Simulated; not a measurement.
# GaFeO$_{3}$ (R3c) at 3 levels of theory

One geometry, relaxed with PBE; plane waves with PAW potentials, scalar-relativistic. Collinear spin, ending at 0.0 μB a primitive cell. Gaps are the least over mesh and band path; pressure is positive in compression.

```cif
data_structure
_symmetry_space_group_name_H-M 'R3c:H'
_symmetry_Int_Tables_number 161
_cell_length_a 5.0684
_cell_length_b 5.0684
_cell_length_c 13.6907
_cell_angle_alpha 90.000
_cell_angle_beta 90.000
_cell_angle_gamma 120.000
_cell_volume 304.58
loop_
_atom_site_label
_atom_site_type_symbol
_atom_site_symmetry_multiplicity
_atom_site_Wyckoff_symbol
_atom_site_fract_x
_atom_site_fract_y
_atom_site_fract_z
_atom_site_occupancy
Ga1 Ga 6 a 0.66667 0.33333 0.18808 1
Fe1 Fe 6 a 0.33333 0.66667 0.31019 1
O1 O 18 b 0.36353 0.02851 0.08391 1
```

```
level  cutoff (eV)  k mesh  gap (eV)  pressure (GPa)  largest moment (μB)
  PBE          420   6×6×6      0.80             0.0                 3.50
```

**Question.** What comes out on the same cell with r2SCAN, LDA?

**Answer.**
```json
{"level": "r2SCAN", "cutoff (eV)": "500", "k mesh": "6×6×6", "gap (eV)": "1.83", "pressure (GPa)": "-6.2", "largest moment (μB)": "3.80"}
{"level": "LDA", "cutoff (eV)": "420", "k mesh": "6×6×6", "gap (eV)": "0.55", "pressure (GPa)": "-14.9", "largest moment (μB)": "3.36"}
```

The state reached may not be the lowest one.

The structure comes from a generated guess; another structure or a mixture of phases may lie lower.

Cost: 4 of the runs behind this (inputs of 10 atoms) needed 2.3 to 4.8 min of wall time each, on 4 threads of Intel Xeon at 2.5 GHz (Skylake/Cascade Lake). Among them: PBE cell relaxation, 2.3 min; LDA single point, 3.4 min; r2SCAN single point, 4.8 min. This isn't a like-for-like benchmark. The hosts were shared, so the times are rough. The program was a development build.
